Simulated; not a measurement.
**Two states of LaCoO₃**

```
Co O La
1.0
     3.90106    0.00000    0.00000
     0.00000    3.90106    0.00000
     0.00000    0.00000    7.80211
Co O La
2 6 2
Direct
  0.00000 0.00000 0.00000
  0.00000 0.00000 0.50000
  0.50000 0.00000 0.00000
  0.50000 0.00000 0.50000
  0.00000 0.50000 0.00000
  0.00000 0.50000 0.50000
  0.00000 0.00000 0.25000
  0.00000 0.00000 0.75000
  0.50000 0.50000 0.25000
  0.50000 0.50000 0.75000
```

Level: PBE; 420 eV; 6×6×3 Γ-centred mesh; fermi-dirac occupations (width 0.0656 eV); the program, fixed geometry.

State A: Co1 up, Co2 down (collinear spin). State B: Co1 up, Co2 up (collinear spin).

**Question.** Compare the two self-consistent states.

**Answer.** State B is lower by 10.5 meV an atom at zero smearing.

```tsv
state	free energy (meV/atom)	largest moment in a small sphere (μB)	net moment (μB/cell)	gap on mesh (eV)	pressure (GPa)	largest force (eV/Å)
A	10.6	1.45	0.83	metal	-8.8	0.22
B	0.0	1.60	3.76	metal	-7.5	0.00
```

Origin: a known structure type with other elements, at an estimated volume, so it need not be a known compound. Caveats: semilocal functionals often miss the gap of such magnets.

Run times: of two timed runs behind this (inputs of 10 atoms), the shorter took 66 s of wall time and the longer 86 s, on 2 threads (processor not recorded). The program was a development build.
